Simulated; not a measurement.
The calculation used DFT PBE, scalar-relativistic, plane waves, PAW. All cells share a 420 eV cutoff and Γ-centred k meshes spaced at most about 0.3 Å⁻¹ (about 0.25 or finer for metals, 2π included). No spin polarisation.

These are static total energies at zero pressure.

Problem. Which of these relaxed structures of ScIn₃As is the lowest in energy?
A.

```
CELL_PARAMETERS angstrom
5.11383 0.00000 0.00000
0.00000 5.11383 0.00000
0.00000 0.00000 5.36894
ATOMIC_POSITIONS crystal
Sc 0.50000 0.50000 0.00804
In 0.50000 0.00000 0.30137
In 0.00000 0.50000 0.30137
In 0.00000 0.00000 0.86422
As 0.50000 0.50000 0.52208
```

B.

```
CELL_PARAMETERS angstrom
3.79176 0.00000 0.00000
0.00000 3.79176 0.00000
0.00000 0.00000 18.41132
ATOMIC_POSITIONS crystal
Sc 0.00000 0.50000 0.93300
Sc 0.50000 0.00000 0.06700
In 0.50000 0.00000 0.33627
In 0.50000 0.00000 0.55245
In 0.00000 0.50000 0.23732
In 0.50000 0.00000 0.76268
In 0.00000 0.50000 0.66373
In 0.00000 0.50000 0.44755
As 0.50000 0.00000 0.91790
As 0.00000 0.50000 0.08210
```

C.

```
CELL_PARAMETERS angstrom
1.95286 1.12749 9.90241
-1.95286 1.12749 9.90241
0.00000 -2.25497 9.90241
ATOMIC_POSITIONS crystal
Sc 0.00691 0.00691 0.00691
In 0.78216 0.78216 0.78216
In 0.59860 0.59860 0.59860
In 0.19437 0.19437 0.19437
As 0.38896 0.38896 0.38896
```

Solution. B. The next of these, C, lies 135 meV/atom higher. Forms: B P4/nmm; C R3m; A P4mm. Counting In or Sc atoms around As (for each partner element, those within 1.25 times its shortest distance or 1.15 times the sum of covalent radii, where it is the nearest in units of that sum or under 1.3; a plus sign parts groups by distance over the sum of covalent radii): B has As 5+1; C has As 3+3; A has As 2+4. All come from invented guesses.

Cells relaxed within their symmetry can be saddle points. Some structure types and database cells were kept out of the candidates from the start, so a known form may be missing.
